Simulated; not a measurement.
An ordered 6-atom cell of Al₃SbP₂ on the zincblende lattice (Imm2), relaxed with r2SCAN. P is surrounded by 4 Al at 2.38–2.41 Å; Al is surrounded by 3 P at 2.38–2.41 Å and 1 Sb at 2.65 Å; Sb is surrounded by 4 Al at 2.61–2.65 Å; Al is surrounded by 2 P at 2.39 Å and 2 Sb at 2.61 Å.

Space group Imm2 (No. 44). a = 4.029 Å, b = 12.097 Å, c = 5.702 Å, α = 90.00°, β = 90.00°, γ = 90.00°

| atom | site | symmetry | x | y | z |
| --- | --- | --- | --- | --- | --- |
| P | 4d | m.. | 0.0000 | 0.3303 | 0.0008 |
| Al | 4d | m.. | 0.5000 | 0.3201 | 0.2320 |
| Sb | 2a | mm2 | 0.0000 | 0.0000 | 0.9970 |
| Al | 2b | mm2 | 0.5000 | 0.0000 | 0.2875 |

4 runs of a plane-wave code on this cell differ in the functional (and in the settings that go with it). Levels are in eV from each run's valence top; v1 is the last filled band, c1 the first empty one.

Run A, mean stress -0.3 GPa (compression positive):

| point | v5 | v3 | v1 | c1 | c2 | c3 |
| --- | --- | --- | --- | --- | --- | --- |
| Γ | -2.93 | -0.68 | -0.10 | 2.84 | 3.01 | 4.11 |
| X | -2.94 | -2.25 | 0.00 | 1.99 | 2.73 | 4.23 |
| F₀ | -3.37 | -2.84 | -1.58 | 2.40 | 2.72 | 3.35 |

Run B, mean stress -0.2 GPa (compression positive):

| point | v5 | v3 | v1 | c1 | c2 | c3 |
| --- | --- | --- | --- | --- | --- | --- |
| Γ | -2.89 | -0.69 | -0.10 | 2.16 | 2.35 | 3.43 |
| X | -2.90 | -2.22 | 0.00 | 1.33 | 2.05 | 3.53 |
| F₀ | -3.32 | -2.81 | -1.57 | 1.73 | 2.05 | 2.68 |

Run C, mean stress +1.3 GPa (compression positive):

| point | v5 | v3 | v1 | c1 | c2 | c3 |
| --- | --- | --- | --- | --- | --- | --- |
| Γ | -2.63 | -0.64 | -0.09 | 1.48 | 1.61 | 2.66 |
| X | -2.66 | -2.08 | 0.00 | 0.75 | 1.41 | 2.70 |
| F₀ | -3.03 | -2.57 | -1.47 | 1.13 | 1.45 | 2.01 |

Run D, mean stress 0.0 GPa (compression positive):

| point | v5 | v3 | v1 | c1 | c2 | c3 |
| --- | --- | --- | --- | --- | --- | --- |
| Γ | -2.76 | -0.68 | -0.09 | 1.79 | 2.07 | 3.14 |
| X | -2.77 | -2.15 | 0.00 | 1.02 | 1.71 | 3.13 |
| F₀ | -3.16 | -2.69 | -1.54 | 1.41 | 1.74 | 2.32 |

Q: Match the runs to PBE, r2SCAN, HSE06, PBE0.

A: A is PBE0, B is HSE06, C is PBE, D is r2SCAN. In order of the gap: PBE 0.75, r2SCAN 1.02, HSE06 1.33, PBE0 1.99 eV.

Values at 0 K without nuclear motion; spin polarisation is off, and the phase may be a hypothetical one.

No spin-orbit coupling is included; it can move band edges with weight on the heavy atoms by tenths of an eV.

The program warns that its thresholds are loose for a hybrid's stress.

Wall time of the runs with 6 atoms in the input: PBE band structure, 4.7 s; r2SCAN single point, 6.6 s; r2SCAN relaxation, 21 s; PBE relaxation, 24 s; PBE0 single point, 61 s; HSE06 single point, 61 s. They ran on 4 threads of AMD EPYC 9R45 (Zen 5). Launch command: `dft run input.yaml --threads 4 --pin off --max-ram 6451MiB --backend cpu --events-out ev --progress --plain --runs-dir out`. This isn't a like-for-like benchmark. The hosts were shared with other jobs. The program was a development build.
